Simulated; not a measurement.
## The puckered SnTe monolayer between two gates

How does the puckered SnTe monolayer take up charge from its gate?

Calculated with an electronic-structure code; plane-wave DFT, PBE-D3(BJ), built-in PAW.

## (1) Starting point

The cell holds 4 atoms: 2 Sn and 2 Te. Its edges and angles: a = 4.570 Å, b = 4.550 Å, c = 36.981 Å, α = 90.0°, β = 90.0°, γ = 90.0°. Vacuum lies along c.

As a file:

```cif
data_structure
_symmetry_space_group_name_H-M 'P 1'
_symmetry_Int_Tables_number 1
_cell_length_a 4.5700
_cell_length_b 4.5500
_cell_length_c 36.9808
_cell_angle_alpha 90.000
_cell_angle_beta 90.000
_cell_angle_gamma 90.000
_cell_volume 768.96
loop_
_atom_site_label
_atom_site_type_symbol
_atom_site_fract_x
_atom_site_fract_y
_atom_site_fract_z
_atom_site_occupancy
Sn1 Sn 0.06000 0.00000 0.45970 1
Te2 Te 0.44000 0.50000 0.46240 1
Te3 Te 0.94000 0.00000 0.53760 1
Sn4 Sn 0.56000 0.50000 0.54030 1
```

## (2) Relaxation

The starting cell is a guess, so the in-plane lattice and the atoms are relaxed first, with the slab cut off from its images along the normal.

input.yaml reads:

```yaml
crystal:
  lattice:
    - [4.57, 0.0, 0.0]
    - [0.0, 4.55, 0.0]
    - [0.0, 0.0, 36.9807999994]
  atoms:
    - { symbol: Sn, position: [0.06, 0.0, 0.4596980055] }
    - { symbol: Te, position: [0.44, 0.5, 0.4624021114] }
    - { symbol: Te, position: [0.94, 0.0, 0.5375978886] }
    - { symbol: Sn, position: [0.56, 0.5, 0.5403019945] }
  periodic: [true, true, false]
kpoints:
  mp_grid: { grid: [8, 8, 1] }
hamiltonian:
  xc: pbe
  dispersion: d3bj
scf:
  occupations: { method: fermi_dirac, width: 0.05 }
  convergence: { dr2_threshold: 1.0e-09 }
relax:
  f_tol: 0.004
  max_steps: 90
  cell: {}
output:
  write_potential: true
  write_density: true
  volumetric_format: npy
```

Run with:

```bash
$ dft run input.yaml --threads 4 --pin off --max-ram 16384MiB --backend cpu --events-out ev --progress --plain --runs-dir out
```

Numbers of over 12 decimals in the logs are rounded to 6 here.

Output:

```text
Warning: relax.cell: scf.convergence.dr2_threshold = 1e-9 eV is looser than the 2.37387077758e-10 eV advised for a relaxation that steers and ends on the stress (1e-10 eV for each atom of the cell: 4, times the square of relax.cell.stress_2d_tol = 0.05 N/m over 13.0 Å (the atoms' height at the walk's start and 5 Å past either face), 3.852e-2 GPa, over a crystal's default 0.05). What an SCF threshold leaves in a stress goes as its square root, and in the free energy as the threshold itself, and one threshold admits the most on a small cell: [figures from the program's tests cut] Set scf.convergence.dr2_threshold to 2.37387077758e-10 eV or tighter. [rest of the remark cut]
Engine: dft, aarch64-unknown-linux-gnu
Pseudopotentials: kind: paw
Pseudopotential: Sn, paw, valence charge 14, recommended cutoff 420 eV (normal), Sn.paw
Pseudopotential: Te, paw, valence charge 16, recommended cutoff 420 eV (normal), Te.paw
Functional definition: PBE
  parameter kappa = 0.804
  parameter beta = 0.066725
  exchange = pbe_x(kappa = kappa, mu = beta*pi^2/3)
  correlation = pbe_c(beta = beta)
Crystal: 4 atoms, lattice volume = 768.960 Å³
Basis set: ecut = 420 eV, 15035 PW (Γ), exchange–correlation on 64×64×500 points (8 copies of the dense FFT grid, shifted against one another)
Bands: 36, of which v1, the nominal top of the filled ones, is band 30 counted from 1 (29 counted from 0)
Symmetry: 4 space group operations
Space group: Pmn21 (ITA 31), of the structure as read, at distance tolerance 9.2e-5 Å
k-points: 25 of 64 (time reversal used)
Non-local potential: Sn, projectors of the file, l = 0: 2, l = 1: 2, l = 2: 2, l = 3: 2
Non-local potential: Te, projectors of the file, l = 0: 2, l = 1: 2, l = 2: 2, l = 3: 2
PAW form: soft (Blöchl's): semilocal exchange-correlation on the pseudo side does not see the compensation charge
PAW one-centre angular grid: Sn, 590 points (default); XC on 64 Gauss nodes
PAW one-centre angular grid: Te, 590 points (default); XC on 64 Gauss nodes
Initial density: superposition of atomic densities (neutral atoms: chi_scale 0, normalization atom), corrected by the library's trained network
Initial wavefunctions: pseudopotential atomic-orbital guess
Functional: x = pbe(κ = 0.804, μ = 0.219515), c = pbe(β = 0.066725)
SCF iter   1: F=—  HF=-26009.974363 eV  |F-HF|=—  |Δ(HF+E_count)|=         —  Δρ=7.43e-4  dr2=7.40e-3  ethr=1.77e-3  ⟨swp⟩=15.1  Hψ=5853  notcnv=0
preconditioner: auto → Resta (q_TF=auto, 1.783 Å⁻¹)  ε∞=1.6  [insulator: Δε(μ)=1.132 eV  Ē_g=7.770 eV  σ=0.050 eV  W_gap=1.00  n_scr=72 (ndim 8)  ℏωp=6.0 eV  f_vac=0.796  D(μ)=0.00/eV (n_scr^D=0)  ε∞_Penn≈1.6  vacuum switching on, ρ_ref=4.4e-3 e/Å³]
SCF iter   2: F=—  HF=-26009.973812 eV  |F-HF|=—  |Δ(HF+E_count)|=   5.51e-4  Δρ=3.71e-4  dr2=1.55e-3  ethr=1.23e-5  ⟨swp⟩=3.4  Hψ=2308  notcnv=0  defer=23
SCF iter   3: F=—  HF=-26009.973906 eV  |F-HF|=—  |Δ(HF+E_count)|=   9.41e-5  Δρ=1.55e-4  dr2=2.51e-4  ethr=2.59e-6  ⟨swp⟩=3.8  Hψ=2026  notcnv=0  defer=23
SCF iter   4: F=—  HF=-26009.974104 eV  |F-HF|=—  |Δ(HF+E_count)|=   1.98e-4  Δρ=5.70e-5  dr2=5.46e-5  ethr=4.18e-7  ⟨swp⟩=3.6  Hψ=2156  notcnv=0  defer=23
SCF iter   5: F=—  HF=-26009.974100 eV  |F-HF|=—  |Δ(HF+E_count)|=   4.28e-6  Δρ=2.37e-5  dr2=8.24e-6  ethr=9.09e-8  ⟨swp⟩=3.4  Hψ=1835  notcnv=0  defer=23
SCF iter   6: F=—  HF=-26009.974100 eV  |F-HF|=—  |Δ(HF+E_count)|=   2.23e-8  Δρ=4.73e-6  dr2=1.78e-7  ethr=1.37e-8  ⟨swp⟩=3.8  Hψ=1944  notcnv=0  defer=23
SCF iter   7: F=—  HF=-26009.974107 eV  |F-HF|=—  |Δ(HF+E_count)|=   6.81e-6  Δρ=1.40e-6  dr2=2.01e-8  ethr=2.97e-10  ⟨swp⟩=3.0  Hψ=1888  notcnv=0  defer=23
SCF iter   8: F=—  HF=-26009.974107 eV  |F-HF|=—  |Δ(HF+E_count)|=   2.29e-8  Δρ=4.43e-7  dr2=1.94e-9  ethr=3.35e-11  ⟨swp⟩=3.2  Hψ=1821  notcnv=0  defer=23
SCF iter   9: F=-26009.974107 eV  HF=-26009.974107 eV  |F-HF|=7.28e-11  |Δ(HF+E_count)|=   1.48e-9  Δρ=1.11e-7  dr2=1.18e-10  ethr=1.67e-12  ⟨swp⟩=12.0  Hψ=6440  notcnv=0
SCF 1 converged in 9 iterations: F = -26009.974107 eV  dr2 = 1.18e-10
  greatest PAW one-centre occupation: 0.998 electrons in one spin orbital (limit 2), on the Te atom at site 1 (counted from 0), in its partial waves of l = 2
relax step   1: F+E_penalty+E_count = -26009.97410690 eV  Δ(F+E_penalty+E_count) = +0.000e0 eV  max|allowed force component| = 9.643e-1 eV/Å  Δτ_max = 0.0000 Å  P = +2.809 N/m  Ω = 768.960 Å³  fix = [c, alpha, beta]  reactions: c +0.000 N/m  (9 SCF iters, accepted)
Crystal: 4 atoms, lattice volume = 780.748 Å³
Basis set: ecut = 420 eV, 15271 PW (Γ), exchange–correlation on 64×64×500 points (8 copies of the dense FFT grid, shifted against one another)
Initial density: handed on by an earlier stage of this run
Initial wavefunctions: those handed on with the density
iter 1 solved again at ethr=2.36e-4 eV; its pass at ethr=3.10e-3 eV (dr2=1.42e-1 eV) is discarded
SCF iter   1: F=—  HF=-26010.258305 eV  |F-HF|=—  |Δ(HF+E_count)|=         —  Δρ=3.30e-3  dr2=1.44e-1  ethr=2.36e-4  ⟨swp⟩=3.1  Hψ=5975  notcnv=0
preconditioner: auto → Resta (q_TF=auto, 1.779 Å⁻¹)  ε∞=1.6  [insulator: Δε(μ)=1.088 eV  Ē_g=7.427 eV  σ=0.050 eV  W_gap=1.00  n_scr=72 (ndim 8)  ℏωp=5.9 eV  f_vac=0.794  D(μ)=0.00/eV (n_scr^D=0)  ε∞_Penn≈1.6  vacuum switching on, ρ_ref=4.0e-3 e/Å³]
SCF iter   2: F=—  HF=-26010.227632 eV  |F-HF|=—  |Δ(HF+E_count)|=   3.07e-2  Δρ=1.51e-3  dr2=1.62e-2  ethr=2.36e-4  ⟨swp⟩=4.6  Hψ=1793  notcnv=0
SCF iter   3: F=—  HF=-26010.227047 eV  |F-HF|=—  |Δ(HF+E_count)|=   5.85e-4  Δρ=6.49e-4  dr2=3.46e-3  ethr=2.70e-5  ⟨swp⟩=3.1  Hψ=1830  notcnv=0
SCF iter   4: F=—  HF=-26010.227511 eV  |F-HF|=—  |Δ(HF+E_count)|=   4.64e-4  Δρ=1.41e-4  dr2=3.19e-4  ethr=5.77e-6  ⟨swp⟩=3.4  Hψ=1533  notcnv=0
SCF iter   5: F=—  HF=-26010.227506 eV  |F-HF|=—  |Δ(HF+E_count)|=   5.33e-6  Δρ=5.17e-5  dr2=4.18e-5  ethr=5.32e-7  ⟨swp⟩=3.4  Hψ=1811  notcnv=0
SCF iter   6: F=—  HF=-26010.227484 eV  |F-HF|=—  |Δ(HF+E_count)|=   2.23e-5  Δρ=1.45e-5  dr2=1.42e-6  ethr=6.97e-8  ⟨swp⟩=3.1  Hψ=1583  notcnv=0
SCF iter   7: F=—  HF=-26010.227492 eV  |F-HF|=—  |Δ(HF+E_count)|=   7.99e-6  Δρ=4.08e-6  dr2=1.31e-7  ethr=2.36e-9  ⟨swp⟩=3.3  Hψ=1885  notcnv=0
SCF iter   8: F=—  HF=-26010.227492 eV  |F-HF|=—  |Δ(HF+E_count)|=   1.51e-7  Δρ=7.73e-7  dr2=4.49e-9  ethr=2.19e-10  ⟨swp⟩=3.0  Hψ=1725  notcnv=0
SCF iter   9: F=-26010.227492 eV  HF=-26010.227492 eV  |F-HF|=7.71e-10  |Δ(HF+E_count)|=   1.10e-8  Δρ=2.32e-7  dr2=3.95e-10  ethr=1.67e-12  ⟨swp⟩=12.7  Hψ=6588  notcnv=0
SCF 2 converged in 9 iterations: F = -26010.227492 eV  dr2 = 3.95e-10
[...]
SCF iter   3: F=—  HF=-26010.280355 eV  |F-HF|=—  |Δ(HF+E_count)|=   3.29e-4  Δρ=3.98e-4  dr2=9.58e-4  ethr=6.93e-6  ⟨swp⟩=3.1  Hψ=1837  notcnv=0
SCF iter   4: F=—  HF=-26010.280508 eV  |F-HF|=—  |Δ(HF+E_count)|=   1.53e-4  Δρ=7.11e-5  dr2=1.30e-4  ethr=1.60e-6  ⟨swp⟩=3.6  Hψ=1786  notcnv=0
SCF iter   5: F=—  HF=-26010.280483 eV  |F-HF|=—  |Δ(HF+E_count)|=   2.49e-5  Δρ=2.00e-5  dr2=3.74e-6  ethr=2.17e-7  ⟨swp⟩=3.7  Hψ=1919  notcnv=0
SCF iter   6: F=—  HF=-26010.280511 eV  |F-HF|=—  |Δ(HF+E_count)|=   2.71e-5  Δρ=6.47e-6  dr2=2.34e-7  ethr=6.23e-9  ⟨swp⟩=2.8  Hψ=1669  notcnv=0
SCF iter   7: F=—  HF=-26010.280511 eV  |F-HF|=—  |Δ(HF+E_count)|=   3.05e-7  Δρ=1.29e-6  dr2=1.12e-8  ethr=3.91e-10  ⟨swp⟩=2.9  Hψ=1787  notcnv=0
SCF iter   8: F=-26010.280511 eV  HF=-26010.280511 eV  |F-HF|=9.46e-10  |Δ(HF+E_count)|=   1.16e-8  Δρ=2.40e-7  dr2=3.28e-10  ethr=1.67e-12  ⟨swp⟩=13.1  Hψ=6973  notcnv=0
SCF 3 converged in 8 iterations: F = -26010.280511 eV  dr2 = 3.28e-10
relax step   3: F+E_penalty+E_count = -26010.28051085 eV  Δ(F+E_penalty+E_count) = -5.302e-2 eV  max|allowed force component| = 4.780e-2 eV/Å  Δτ_max = 0.1697 Å  P = +0.076 N/m  Ω = 784.048 Å³  energy of the carried Pulay correction = -4.565e-4 eV  fix = [c, alpha, beta]  reactions: c +0.000 N/m  (8 SCF iters, accepted)
[...]
relax step   4: F+E_penalty+E_count = -26010.28171392 eV  Δ(F+E_penalty+E_count) = -1.203e-3 eV  max|allowed force component| = 2.280e-2 eV/Å  Δτ_max = 0.0105 Å  P = -0.004 N/m  Ω = 785.002 Å³  energy of the carried Pulay correction = -4.850e-4 eV  fix = [c, alpha, beta]  reactions: c +0.000 N/m  (7 SCF iters, accepted)
[...]
relax step   5: F+E_penalty+E_count = -26010.28232769 eV  Δ(F+E_penalty+E_count) = -6.138e-4 eV  max|allowed force component| = 1.345e-2 eV/Å  Δτ_max = 0.0209 Å  P = +0.018 N/m  Ω = 785.922 Å³  energy of the carried Pulay correction = -5.125e-4 eV  fix = [c, alpha, beta]  reactions: c +0.000 N/m  (8 SCF iters, accepted)
[...]
relax step   6: F+E_penalty+E_count = -26010.28248275 eV  Δ(F+E_penalty+E_count) = -1.551e-4 eV  max|allowed force component| = 1.419e-3 eV/Å  Δτ_max = 0.0063 Å  P = -0.004 N/m  Ω = 786.062 Å³  energy of the carried Pulay correction = -5.167e-4 eV  fix = [c, alpha, beta]  reactions: c -0.000 N/m  (7 SCF iters, accepted)
Initial wavefunctions: pseudopotential atomic-orbital guess (no wavefunctions were taken with the density)
iter 1 solved again at ethr=1.64e-6 eV; its pass at ethr=3.10e-3 eV (dr2=9.85e-4 eV) is discarded
SCF iter   1: F=—  HF=-26010.279858 eV  |F-HF|=—  |Δ(HF+E_count)|=         —  Δρ=6.64e-5  dr2=8.28e-7  ethr=1.64e-6  ⟨swp⟩=5.8  Hψ=8701  notcnv=0  defer=1
eigensolver tolerance schedule: the retry pair's looser diagonalisation over-reported the residual by 1187.50 of it (diagonalisation noise at 1.69 of the residual, at the tolerance the schedule requests for it); recorded, not acted on — ethr = c·dr2/N_el stays at c = 1.0e-1
preconditioner: auto → Resta (q_TF=auto, 1.777 Å⁻¹)  ε∞=1.6  [insulator: Δε(μ)=0.961 eV  Ē_g=7.445 eV  σ=0.050 eV  W_gap=1.00  n_scr=72 (ndim 8)  ℏωp=5.9 eV  f_vac=0.797  D(μ)=0.00/eV (n_scr^D=0)  ε∞_Penn≈1.6  vacuum switching on, ρ_ref=4.0e-3 e/Å³]
SCF iter   2: F=—  HF=-26010.281862 eV  |F-HF|=—  |Δ(HF+E_count)|=   2.00e-3  Δρ=3.32e-5  dr2=2.09e-7  ethr=1.38e-9  ⟨swp⟩=4.1  Hψ=2050  notcnv=0
SCF iter   3: F=—  HF=-26010.282913 eV  |F-HF|=—  |Δ(HF+E_count)|=   1.05e-3  Δρ=3.28e-6  dr2=2.20e-8  ethr=3.48e-10  ⟨swp⟩=4.0  Hψ=1506  notcnv=0
SCF iter   4: F=—  HF=-26010.282945 eV  |F-HF|=—  |Δ(HF+E_count)|=   3.20e-5  Δρ=7.01e-7  dr2=1.91e-9  ethr=3.66e-11  ⟨swp⟩=4.2  Hψ=2188  notcnv=0
iter 5 met the thresholds in force, and the SCF goes on: an eigenvalue changes by 2.56 meV, over its tolerance of 1.11 meV (output.eigenvalues, Limitations)
SCF iter   5: F=-26010.282949 eV  HF=-26010.282948 eV  |F-HF|=3.87e-7  |Δ(HF+E_count)|=   2.94e-6  Δρ=1.83e-7  dr2=4.34e-10  ethr=1.67e-12  ⟨swp⟩=19.0  Hψ=7208  notcnv=0
SCF iter   6: F=-26010.282949 eV  HF=-26010.282949 eV  |F-HF|=3.76e-8  |Δ(HF+E_count)|=   3.49e-7  Δρ=4.42e-8  dr2=2.39e-11  ethr=1.00e-12  ⟨swp⟩=8.2  Hψ=5243  notcnv=0
SCF 7 converged in 6 iterations: F = -26010.282949 eV  dr2 = 2.39e-11
relax step   7: F+E_penalty+E_count = -26010.28294871 eV  Δ(F+E_penalty+E_count) = -4.660e-4 eV  max|allowed force component| = 1.455e-3 eV/Å  Δτ_max = 0.0000 Å  P = -0.007 N/m  Ω = 786.062 Å³  fix = [c, alpha, beta]  reactions: c -0.000 N/m  stress off target by 1.43e-2 N/m on what of the cell is left free  SCF on the basis re-selected at this cell (its energy is not comparable with the rows above)  (6 SCF iters)
basis re-selected at this cell: Δ(F+E_penalty+E_count) = -4.660e-4 eV, ΔP = -0.002 N/m vs the last step (what re-selecting the basis moved, of the pressure what is left beyond the Pulay correction that the steps carried, after the strain that the cell walked since its last selection, with what the two solves' SCF thresholds leave and, on support functions, any second-order correction that the steps lacked; it is no m [...]
SCF converged after 6 iterations
an eigenvalue changed by more than its tolerance at an iteration that met the thresholds in force, so the SCF went on 1 time: the last check found none over its tolerance
Free energy (F): -26010.282949 eV
Harris-Foulkes:  -26010.282949 eV  (|F-HF|=3.76e-8)
Internal energy: -26010.282942 eV  (E = F + TS)
E sigma→0 (E₀):  -26010.282945 eV
Entropy (-TS):   -0.000007 eV (-0.002 meV/atom)
Fermi energy:    -3.800592 eV
--- Per-component energies (eV) ---
  E_band       = -1508.768719
  E_kinetic    = 729.506234
  E_local      = -118947.984944  (includes V_loc(G=0)·N_el)
  E_nonlocal   = -686.077744
  E_hartree    = 59627.940360
  E_xc         = -1013.441296
  E_vxc        = -399.060939  (∫ρ·V_xc dr)
  E_paw        = -17591.428869  (= ΣΔE_a)
  E_vpaw       = -1461.031886  (= ΣTr[D̂ρ^β])
  E_aug_tail   = -0.000371  (compensation charges beyond the density's cutoff)
  E_ewald      = 51872.253355
  E_disp       = -1.049668  (pairwise vdW)
  E_smearing   = -0.000007  (= −TS)
  E_closure    = -0.000000  (closes the sum)
  Σ components = -26010.282949   (vs F -26010.282949, Δ=0.00e0)
--- Forces (eV/Å), atoms counted from 1 ---
  atom   1  Sn     0.00145546     0.00000000     0.00007915
  atom   2  Te    -0.00145547    -0.00000000    -0.00038810
  atom   3  Te    -0.00145547    -0.00000000     0.00038810
  atom   4  Sn     0.00145546     0.00000000    -0.00007915
  max |Σ_I F_I| component: 2.67e-8 eV/Å
--- 2D stress c σ (N/m, compression-positive) ---
       -0.014265      -0.000000      -0.000000
       -0.000000       0.000806      -0.000000
       -0.000000      -0.000000      -0.000000
  P = ½ c Tr σ = -0.0067 N/m
--- Band table (eV; the first three rows and the last of 25) ---
  k-point 0: bands = [... 26 lower, -7.0473, -5.9623, -5.9383, -5.0996, -2.8575, -1.5312, -0.9978, -0.7079, ... 2 higher]
  k-point 1: bands = [... 26 lower, -6.8534, -5.9434, -5.5882, -5.1387, -2.8775, -1.4478, -1.2688, -1.2281, ... 2 higher]
  k-point 2: bands = [... 26 lower, -6.4654, -5.7420, -5.2822, -5.0000, -2.8427, -2.4419, -2.2184, -1.4447, ... 2 higher]
  k-point 24: bands = [... 26 lower, -7.4391, -7.4391, -5.9931, -5.9931, -1.5766, -1.5766, -0.4055, -0.4055, ... 2 higher]
  the weakly bound empty levels are not read free of the cell's end (no_gap_told)
--- Relaxed structure (6 steps of the walk, 6 accepted, 1 SCFs on fresh bases) ---
  F+E_penalty+E_count = -26010.28294871 eV   max|allowed force component| = 1.455e-3 eV/Å   (the final SCF, on the basis selected at the relaxed cell)
  cell:  # Å, volume = 786.0621 Å³
    - [4.672972, 0, 0]
    - [0, 4.548701, 0]
    - [0, 0, 36.9807999994]
  atoms:
    - { symbol: Sn, position: [0.025621, 0, 0.463023] }
    - { symbol: Te, position: [0.474379, 0.5, 0.458110] }
    - { symbol: Te, position: [0.974379, 0, 0.541890] }
    - { symbol: Sn, position: [0.525621, 0.5, 0.536977] }
```

Run time: 2.2 min. Hardware: 4 threads of Arm Neoverse V1, shared host; peak memory 1.3 GiB.

Step by step:

```csv
step,energy less that of the first step (eV),largest force component (eV/Å),volume (Å³)
1,0.0000,0.9643,768.96
2,-0.2534,0.3999,780.75
3,-0.3064,0.0478,784.05
4,-0.3076,0.0228,785.00
5,-0.3082,0.0135,785.92
6,-0.3084,0.0014,786.06
7*,-0.3088,0.0015,786.06
```

Relaxation steps marked * repeat the geometry before them on a plane-wave basis chosen anew for their cell, so energy and pressure can jump there.

The run keeps the 4 symmetry operations that it works with, so distortions that break them were not tested.

| cell as run | before | after | change |
| --- | --- | --- | --- |
| a (Å) | 4.570 | 4.673 | +2.3 % |
| b (Å) | 4.550 | 4.549 | -0.0 % |

The atoms that moved most (Å, along periodic axes as changes of fractional coordinates times the final cell, across vacuum about the mean position):

```
atom      dx     dy      dz  length
 Te2   0.161  0.000  -0.159   0.226
 Te3   0.161  0.000   0.159   0.226
 Sn1  -0.161  0.000   0.123   0.202
 Sn4  -0.161  0.000  -0.123   0.202
```

The relaxed structure:

```xyz
4
Lattice="4.6730 0.0000 0.0000 0.0000 4.5487 0.0000 0.0000 0.0000 36.9808" Properties=species:S:1:pos:R:3
Sn    0.1197    0.0000   17.1230
Te    2.2168    2.2744   16.9413
Te    4.5532    0.0000   20.0395
Sn    2.4562    2.2744   19.8578
```

The lattice constant a goes from 4.570 to 4.673 Å.

(Continued in part 2 of 4.)

[Logs are printed without paths, hosts, clocks, repeated set-up lines and the standing remarks that a program may print on its own settings, such as how far it seeks lower states.]

[Hosts, paths, dates, database ids (printed as entryN), source tags and the programs' standing remarks are cut or masked in the printed files.]

[Maps of the electrostatic potential energy from the program leave out the sawtooth potential of an applied field or a dipole correction, so their vacuum need not be flat; planar profiles and work functions include it.]
